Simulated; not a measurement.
Sc2AsP (ordering on rocksalt): the band gap by level of theory

All numbers come from a plane-wave code. Note: simulated data, non-magnetic, for a generated structure that need not be the stable one.

The cell is Sc2AsP as one 4-atom ordering (R-3m) on the rocksalt lattice; cell and atoms were relaxed with r2SCAN. Space group R-3m (No. 166), trigonal; a = 3.813 Å, c = 18.719 Å in the conventional setting, 19.64 Å³ an atom. Around P lie 6 Sc at 2.67 Å; around As lie 6 Sc at 2.73 Å; around Sc lie 3 P at 2.67 Å and 3 As at 2.73 Å.

```yaml
crystal:
  lattice:
    - [1.90640, 1.10066, 6.23972]
    - [-1.90640, 1.10066, 6.23972]
    - [0.00000, -2.20133, 6.23972]
  atoms:
    - { symbol: P, position: [0.00000, 0.00000, 0.00000] }
    - { symbol: As, position: [0.50000, 0.50000, 0.50000] }
    - { symbol: Sc, position: [0.25251, 0.25251, 0.25251] }
    - { symbol: Sc, position: [0.74749, 0.74749, 0.74749] }
```

Relaxed lattice by functional, symmetry kept:
```
functional  k mesh  a (Å)   c (Å)  volume (Å³/atom)
       PBE   6×6×6  3.820  18.658             19.65
    r2SCAN   8×8×8  3.813  18.719             19.64
```

Gaps on the r2SCAN cell, each the least over its mesh and the special points:

| level | k mesh | gap (eV) | kind | edges | least direct gap (eV) | rough cost |
| --- | --- | --- | --- | --- | --- | --- |
| PBE | 8×8×8 | none (overlap 1.45) | – | – | – | 22 core-seconds |
| PBE+SOC | 8×8×8 | none (overlap 1.53) | – | – | – | 110 core-seconds |
| r2SCAN | 8×8×8 | none (overlap 1.20) | – | – | – | 50 core-seconds |

All runs use a smearing of 0.02 eV.
Wave cutoffs: 420 eV, 500 eV (r2SCAN).
Costs come from shared machines and give only the order; PBE's includes the band path. The runs had 2 threads of Intel(R) Xeon(R) Processor @ 2.50GHz (Skylake/Cascade Lake), on a shared host.

r2SCAN gives no gap: the lowest nominally empty band dips 1.20 eV below the top of the last filled one (its bottom at F, the top at Γ), so the cell is a metal or semimetal at this level. With PBE+SOC the bands overlap by 1.53 eV (counted from 1, band 42 peaks at Γ and band 43 bottoms out at F): no gap.

No level opens a gap, but no hybrid is among them, and semilocal functionals can close a real gap.

Only the levels marked +SOC include spin-orbit coupling.
